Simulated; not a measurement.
**SnF4 (I4/mmm): other levels of theory at one geometry**

An exercise on one series of results from a longer session: the logs are not shown, and one member is left open.

Computed with an electronic-structure code (DFT at several levels, plane waves, PAW, unless a step's input says otherwise).

1 further run of the same task is left out (it didn't finish).

## The system as given

Symmetry: I4/mmm, No. 139, tetragonal system. Conventional cell: a = 4.161 Å, b = 4.161 Å, c = 8.761 Å, α = 90.00°, β = 90.00°, γ = 90.00°. Sn (site symmetry 4/mmm) is surrounded by 6 F at 1.90 to 2.08 Å. F (site symmetry mmm) is surrounded by 2 Sn at 2.08 Å. F (site symmetry 4mm) is surrounded by 1 Sn at 1.90 Å.

Structure file:

```
Sn F
1.0
    -2.08043    2.08043    4.38033
     2.08043   -2.08043    4.38033
     2.08043    2.08043   -4.38033
Sn F
1 4
Direct
  0.00000 0.00000 0.00000
  0.50000 0.00000 0.50000
  0.00000 0.50000 0.50000
  0.21674 0.21674 0.00000
  0.78326 0.78326 0.00000
```

This cell comes from an earlier session at PBE: 15.167 Å³/atom at 0.01 GPa, on a 10×10×10 mesh, mesh gap 3.25 eV.

Levels to run: PBE+SOC; r²SCAN; PBEsol; LDA; HSE06. Hardware: 4 threads of Intel Xeon 6975P-C (Granite Rapids), shared host.

Set-up of the first run:

input.yaml

```yaml
crystal:
  lattice:
    - [-2.0804271296, 2.0804271296, 4.3803257414]
    - [2.0804271296, -2.0804271296, 4.3803257414]
    - [2.0804271296, 2.0804271296, -4.3803257414]
  atoms:
    - { symbol: Sn, position: [0.0, 0.0, 0.0] }
    - { symbol: F, position: [0.5, 0.0, 0.5] }
    - { symbol: F, position: [0.0, 0.5, 0.5] }
    - { symbol: F, position: [0.2167419596, 0.2167419596, 0.0] }
    - { symbol: F, position: [0.7832580404, 0.7832580404, 0.0] }
basis:
  ecutwfc: 420
  ecutrho_ratio: 4
kpoints:
  mp_grid: { grid: [10, 10, 10] }
hamiltonian:
  xc: pbe
scf:
  occupations: { method: gaussian, width: 0.05 }
output:
  forces: true
  stress: true
  eigenvalues: true
  populations: true
  dos: { projected: true, de: 0.02 }
  write_density: true
  write_potential: true
  elf: true
  volumetric_format: npy
magnetization:
  noncollinear: true
  spin_orbit: true
```

The run is started by

```bash
$ dft run input.yaml --threads 4 --pin off --max-ram 7168MiB --backend cpu --events-out ev --progress --plain --runs-dir out
```

Steps of the session up to this table: PBE+SOC; r²SCAN; PBEsol; LDA; HSE06.

One table of the session follows, with a row left open; its other results are not shown here.

```
  level  gap on the mesh (eV)  pressure (GPa)
    PBE                  3.25             0.0
    LDA                  3.03            -7.1
 PBEsol                  3.17            -3.3
PBE+SOC                  3.26             0.0
 r²SCAN                  3.97            -5.1
  HSE06                     ?               ?
```

Estimate the missing values for HSE06.

As computed: gap on the mesh (eV): 5.40; pressure (GPa): -4.9. In the column «gap on the mesh (eV)» it is the highest.

The pressure runs from -7.1 GPa (LDA) to 0.0 GPa (PBE); a negative pressure means that level wants a smaller cell, a positive one a larger cell. The gap is widest with HSE06 (5.40 eV) and narrowest with LDA (3.03 eV). Total energies of different levels have different zeros and can't be compared.

Limits of these values: Warnings in the runs' records: stress scf threshold loose, stress exchange threshold loose.

Wall time of the runs with 5 atoms in the input: PBEsol single point, 2.1 s; LDA single point, 2.3 s; r2SCAN single point, 4.6 s; PBE single point, 14 s; PBE single point with spin-orbit coupling, 15 s; HSE06 single point, 30 s. They ran on 4 threads of Intel Xeon 6975P-C (Granite Rapids). This isn't a like-for-like benchmark. The machines were shared, and the program was a development build.
